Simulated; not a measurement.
Mg2Ge: from a guess to a relaxed structure

Theory: DFT PBE, scalar-relativistic, plane waves, PAW. Cutoff 420 eV, Gaussian smearing, Γ-centred meshes. Cell and atoms relax first on a coarse mesh, the cell is then made exact in the group found at 0.06 to 0.08 Å, and last on a converged mesh; the steps can't lower the symmetry of their start. No spin polarisation.

The cell of Mg2Ge is invented: random cell by space group and Wyckoff sites (R-3m, No. 166). Lengths were set from tabulated atomic sizes, so they are only a guess.

```yaml
crystal:
  lattice:
    - [2.54612, 1.47000, 2.30310]
    - [-2.54612, 1.47000, 2.30310]
    - [0.00000, -2.94001, 2.30310]
  atoms:
    - { symbol: Mg, position: [0.80331, 0.80331, 0.80331] }
    - { symbol: Mg, position: [0.19669, 0.19669, 0.19669] }
    - { symbol: Ge, position: [0.50000, 0.50000, 0.50000] }
```

Formation energies are uncorrected and refer to the elements' standard structures at the same level.

**Question.** Which structure results?

**Answer.** The symmetry goes from R-3m (No. 166) to Fm-3m (No. 225). The end has the anti-fluorite type. The volume per atom grows by 28.1 %, from 17.2 to 22.1 Å³. The shortest distance goes from 2.10 Å (Mg–Ge) to 2.78 Å (Mg–Ge). The end is written in a standard setting, so origin, axes and order of atoms can differ from the start's. Conventional cell: a = 6.423 Å. Mg is surrounded by 4 Ge at 2.78 Å and 6 Mg at 3.21 Å; Ge is surrounded by 8 Mg at 2.78 Å.

```xyz
3
Lattice="0.0000 3.2115 3.2115 3.2115 0.0000 3.2115 3.2115 3.2115 0.0000" Properties=species:S:1:pos:R:3 pbc="T T T"
Mg    1.6058    1.6058    1.6058
Mg    4.8173    4.8173    4.8173
Ge    3.2115    3.2115    3.2115
```

**Question.** Give its energy and gap.

**Answer.** The energy over the elements is −0.277 eV/atom and the gap on the 10×10×10 mesh of the 3-atom cell is 0.17 eV.

A negative formation energy is needed for stability but isn't enough: competing phases decide.

The last run used Gaussian smearing of 0.01 eV. Kohn–Sham gaps at this level usually fall short of measured ones. Small gaps are read on the mesh alone, and bands can cross between its points. Symmetry constrained the relaxation, so the result can be a saddle point.

Timing: 3 of the runs behind this (inputs of 3 atoms; 1 unconverged or failed) lasted 20 to 53 s of wall time each, on one thread of Intel Xeon at 2.5 GHz (Skylake/Cascade Lake). Launch command: `dft run input.yaml --threads 1 --pin off --max-ram 2560MiB --backend cpu --events-out ev --progress --plain --runs-dir out`. The hosts were shared with other jobs. The program was a development build.
